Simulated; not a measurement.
TiGe2 under strain — 73Ge nuclear quadrupole resonance

Cell: a COD entry, relaxed with PBE at fixed cell and then changed (z stretched by 3 %, ions relaxed).

```
Ti Ge
1.0
     0.00000    4.29700    4.56496
     2.51500    0.00000    4.56496
     2.51500    4.29700    0.00000
Ti Ge
2 4
Direct
  0.00000 0.00000 0.00000
  0.25000 0.25000 0.25000
  0.66999 0.66999 0.33001
  0.33001 0.33001 0.66999
  0.58001 0.58001 0.91999
  0.91999 0.91999 0.58001
```

Sites (sets of like atoms) are named by element and the number of their first atom in this list.

Method: Kohn–Sham DFT, PBE, plane waves and PAW, scalar-relativistic, 420 eV cutoff, Γ-centred 12×12×12 k-points, Fermi–Dirac smearing 0.05 eV.

73Ge: I = 9/2, Q = -196.0 mb (year-2017 value). Static lattice, zero field.

Problem. Predict the zero-field 73Ge lines of each site.

Solution. For I = 9/2 and η = 0 the lines are |C_Q|/24 times 1, 2, 3 and 4; η shifts the lowest up most.

```tsv
site	atoms	V_zz (10²¹ V/m²)	C_Q (MHz)	η	line frequencies (MHz)
Ge	3, 4, 5, 6	-13.13	62.2	0.14	3.03, 5.06, 7.75, 10.4
```

With no gap above 0.1 eV, as in a metal, the gradients can converge slowly in k.

Cost: the run behind this (6 atoms in its input) needed 2.9 min of wall time on one thread of Intel Xeon Platinum 8488C (Sapphire Rapids), with a peak memory of 1.4 GiB. The host was shared, so the time is rough. The program was a development build.
